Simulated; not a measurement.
Level of theory: DFT PBE, scalar-relativistic, plane waves, PAW. All cells share a 420 eV cutoff and Γ-centred k meshes spaced at most about 0.3 Å⁻¹ (about 0.25 or finer for metals, 2π included). No spin polarisation.

Each guess is relaxed in cell and atoms at zero pressure, on a coarse mesh first where it starts far from rest and then on a converged one. The steps can't lower the symmetry of the start, but it can rise. Energies are static (0 K, no zero-point motion).

Two unrelaxed guesses for NbTe₆Mo₂:

A.

```
Nb Te Mo
1.0
     6.46482    0.00000    0.00000
    -3.23241    5.59870    0.00000
     0.00000    0.00000    7.17133
Nb Te Mo
1 6 2
Direct
  0.00000 0.00000 0.00000
  0.66667 0.00000 0.74563
  0.33333 0.33333 0.74563
  0.00000 0.66667 0.74563
  0.33333 0.00000 0.25437
  0.00000 0.33333 0.25437
  0.66667 0.66667 0.25437
  0.33333 0.66667 0.00000
  0.66667 0.33333 0.00000
```

B.

```
Nb Te Mo
1.0
     3.73247    0.00000    0.00000
    -1.86623    3.23241    0.00000
     0.00000    0.00000   21.51398
Nb Te Mo
1 6 2
Direct
  0.00000 0.00000 0.00000
  0.66667 0.33333 0.24854
  0.66667 0.33333 0.58188
  0.66667 0.33333 0.91521
  0.33333 0.66667 0.08479
  0.33333 0.66667 0.41812
  0.33333 0.66667 0.75146
  0.00000 0.00000 0.33333
  0.00000 0.00000 0.66667
```

Task: Which guess leads to the lower structure, and by how much?

Result: A ends lower, by 19 meV/atom. A: P-31m at 28.8 Å³/atom → P-31m at 29.3 Å³/atom; B: P-3m1 at 28.8 Å³/atom → P-3m1 at 28.7 Å³/atom. Counting Te atoms around Mo and Nb (those within 1.25 times the shortest such distance or 1.15 times the sum of covalent radii), the end of A and the end of B both have Nb 6, Mo 6. End of A. Conventional cell: a = 6.175 Å, c = 7.983 Å. Nb is surrounded by 6 Te at 2.79 Å; Te has 2 Mo at 2.76 Å and 1 Nb at 2.79 Å; Mo has 6 Te at 2.76 Å. End of B. Conventional cell: a = 3.565 Å, c = 23.506 Å. Nb has 6 Te at 2.80 Å and 6 Nb at 3.56 Å; around Te on its first site lie 3 Mo at 2.76 Å; Mo has 6 Te at 2.76 Å; 2 more sites not described.

Ends held by symmetry can be saddle points. The k mesh leaves some 4 meV/atom of noise in the energy of each metallic cell. No dispersion correction is applied, so the spacing and binding between layers, chains or molecules are poorly described (P-31m, P-3m1), and this can change margins and order among such cells. These runs have no spin–orbit coupling, which can matter for Te.
